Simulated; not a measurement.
**How far is this Ga4SbAs3 from the hull?**

Theory: DFT PBE, scalar-relativistic, plane waves, PAW. Settings: cutoff 420 eV, Γ-centred meshes spaced at most about 0.3 Å⁻¹, and about 0.25 Å⁻¹ or finer for metals (2π included), Gaussian smearing. No spin polarisation.

Formation energies are uncorrected and refer to the elements' standard structures at the same level.

All energies are static (0 K, no zero-point motion). The k mesh leaves some 4 meV/atom of noise in the energy of each metallic cell. These runs have no spin–orbit coupling, which can matter for Sb. The reference form of As is held partly by dispersion forces, which this level lacks.

The competitors are the elements and 8 reference phases of this chemical system (from databases or known types: Ga2SbAs, Ga3As, Ga3Sb, GaAs, GaSb, GaSb3, GaSbAs2, SbAs), relaxed at the same level; other known phases may be missing.

The candidate was reached from: Sb and As ordered on zinc blende sites.

Space group P-43m (No. 215). a = 5.868 Å, b = 5.868 Å, c = 5.868 Å, α = 90.00°, β = 90.00°, γ = 90.00°
| atom | site | symmetry | x | y | z |
| --- | --- | --- | --- | --- | --- |
| Ga | 4e | .3m | 0.2418 | 0.7582 | 0.7582 |
| Sb | 1b | -43m | 0.5000 | 0.5000 | 0.5000 |
| As | 3d | -42.m | 0.0000 | 0.5000 | 0.0000 |

Question: Is it stable, and against what?

Answer: Not stable. Its formation energy is -0.281 eV/atom. The lowest competing mixture at this composition is this:

```json
{"phase": "GaAs", "space group": "F-43m (No. 216)", "source": "COD", "share of atoms": "0.7500", "ΔE_f (eV/atom)": "-0.352"}
{"phase": "GaSb", "space group": "F-43m (No. 216)", "source": "COD", "share of atoms": "0.2500", "ΔE_f (eV/atom)": "-0.166"}
```

The mixture lies at -0.305 eV/atom, and the candidate lies 24 meV/atom above it (25 meV/atom from unrounded values). The candidate matches no cell in the subsets of the Crystallography Open Database and the Materials Project at hand. Such a margin is small enough for a metastable phase. Whether it is a true minimum wasn't tested by phonons.
